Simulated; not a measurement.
## Two states of CuMoO4

```
CELL_PARAMETERS angstrom
4.72231 0.00000 0.00000
-0.73506 5.81474 0.00000
-0.21435 0.11480 4.89214
ATOMIC_POSITIONS crystal
Cu 0.50650 0.66080 0.25550
Cu 0.49350 0.33920 0.74450
Mo 0.97750 0.17290 0.24470
Mo 0.02250 0.82710 0.75530
O 0.26350 0.38020 0.40150
O 0.73650 0.61980 0.59850
O 0.21750 0.90900 0.44650
O 0.78250 0.09100 0.55350
O 0.75270 0.35670 0.07450
O 0.24730 0.64330 0.92550
O 0.78450 0.87780 0.07290
O 0.21550 0.12220 0.92710
```

Single point with PBE, with U_eff = 5.18 eV on Cu d (all-electron-ortho-atomic projectors). Cutoff 420 eV, PAW datasets, 4×3×4 (shifted by 0.5, 0, 0 steps) k mesh, fermi-dirac filling (width 0.1 eV).

State A: Cu1 up, Cu2 up (collinear spin). State B: Cu1 up, Cu2 down (collinear spin).

Task: Which state is lower, and how do they differ?

Result: State B is lower by 2.5 meV an atom at zero smearing.

```
state  free energy (meV/atom)  largest moment in a small sphere (μB)  net moment (μB/cell)  gap on mesh (eV)  pressure (GPa)  largest force (eV/Å)
    A                     2.5                                   0.68                  2.00              0.99             1.8                  0.78
    B                     0.0                                   0.66                  0.00              1.41             1.8                  0.82
```

Origin: a known structure type with other elements, at an estimated volume, so it need not be a known compound. Caveats: an odd or shifted mesh can miss the band edges, so this level's true gap may be smaller.

Of two timed runs behind this (inputs of 12 atoms), the shorter needed 26 s of wall time and the longer 82 s, on 2 threads of Arm Neoverse V2. Launch command: `dft run input.yaml --threads 2 --pin off --max-ram 5120MiB --backend cpu --events-out ev --progress --plain --runs-dir out`. The hosts were shared, and the program was a development build.
